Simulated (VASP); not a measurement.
# Ag₁₂N: harmonic vibrations of an adsorbate, by atoms left free

Ag₁₂N, slab, 13 atoms in the cell. PBE, harmonic vibrations; PAW potentials Ag, N (PBE set).

| Atoms left free | Zero-point energy (eV) | Vibrational entropy at 298 K (meV/K) | Displaced cells | Ionic steps, all stages | Electronic steps, all stages | Time (s) |
|---|---|---|---|---|---|---|
| the adsorbate | 0.072 | 0.133 | 6 | 32 | 411 | 558 |
| the adsorbate and the three nearest surface atoms | 0.129 | 1.563 | 24 | 50 | 617 | 918 |
| the adsorbate and four metal atoms around it | 0.145 | 2.115 | 30 | 56 | 683 | 1039 |

Limits: the slab is thin and the surface cell small, so the value carries both errors; the zero-point energy and the entropy count all atoms left free, so they grow with their number.

## Input of the first row

INCAR.step1:
```
  ALGO = Normal
  EDIFF = 1E-7
  EDIFFG = -0.01
  ENCUT = 400
  IBRION = 2
  ISIF = 2
  ISMEAR = 1
  KPAR = 2
  LASPH = True
  LCHARG = False
  LREAL = False
  LWAVE = False
  NELM = 100
  NSW = 100
  POTIM = 0.5
  PREC = Accurate
  SIGMA = 0.1
```

INCAR.step2, as INCAR.step1 but for:
```
- EDIFFG = -0.01
- IBRION = 2
- ISIF = 2
- NSW = 100
- POTIM = 0.5
+ IBRION = 5
+ NFREE = 2
+ NSW = 1
+ POTIM = 0.015
```

KPOINTS:
```
k-points
0
Gamma
  3 3 1
```

POSCAR.step1:
```
Ag12N
1.0
    5.7777695091      0.0000000000      0.0000000000
    2.8888847545      5.0036951721      0.0000000000
    0.0000000000      0.0000000000     19.8875290495
Ag N
12 1
Selective dynamics
Direct
    0.1666666667      0.1666666667      0.3016966052  F F F
    0.6666666667      0.1666666667      0.3016966052  F F F
    0.1666666667      0.6666666667      0.3016966052  F F F
    0.6666666667      0.6666666667      0.3016966052  F F F
   -0.1666666667      0.3333333333      0.4203018135  T T T
    0.3333333333      0.3333333333      0.4203018135  T T T
   -0.1666666667      0.8333333333      0.4203018135  T T T
    0.3333333333      0.8333333333      0.4203018135  T T T
    0.0000000000      0.0000000000      0.5389070217  T T T
    0.5000000000      0.0000000000      0.5389070217  T T T
    0.0000000000      0.5000000000      0.5389070217  T T T
    0.5000000000      0.5000000000      0.5389070217  T T T
    0.1666666667      0.1666666667      0.6079193638  T T T
```

POSCAR.step2:
```
Ag12N
1.0
    5.7777695091      0.0000000000      0.0000000000
    2.8888847545      5.0036951721      0.0000000000
    0.0000000000      0.0000000000     19.8875290495
Ag N
12 1
Selective dynamics
Direct
    0.1666666667      0.1666666667      0.3016966052  F F F
    0.6666666667      0.1666666667      0.3016966052  F F F
    0.1666666667      0.6666666667      0.3016966052  F F F
    0.6666666667      0.6666666667      0.3016966052  F F F
    0.8316867302      0.3341566349      0.4243874806  F F F
    0.3341566349      0.3341566349      0.4243874806  F F F
    0.8333333333      0.8333333333      0.4269072000  F F F
    0.3341566349      0.8316867302      0.4243874806  F F F
    0.9946476792      0.9946476792      0.5462469441  F F F
    0.5107046416      0.9946476792      0.5462469441  F F F
    0.9946476792      0.5107046416      0.5462469441  F F F
    0.5000000000      0.5000000000      0.5431778195  F F F
    0.1666666667      0.1666666667      0.6033636156  T T T
```

Commands (each step's output is kept before the next begins):
```
cat potpaw_PBE.64/Ag/POTCAR potpaw_PBE.64/N/POTCAR > POTCAR
cp INCAR.step1 INCAR
cp POSCAR.step1 POSCAR
mpirun -np 8 vasp_std > vasp.out
# POSCAR: the relaxed cell, only the named atoms free
cp INCAR.step2 INCAR
cp POSCAR.step2 POSCAR
mpirun -np 8 vasp_std > vasp.out
```

VASP 6.6.1 took 558 s on 8 cores (AMD EPYC 9R45 (Zen 5)), a shared host.
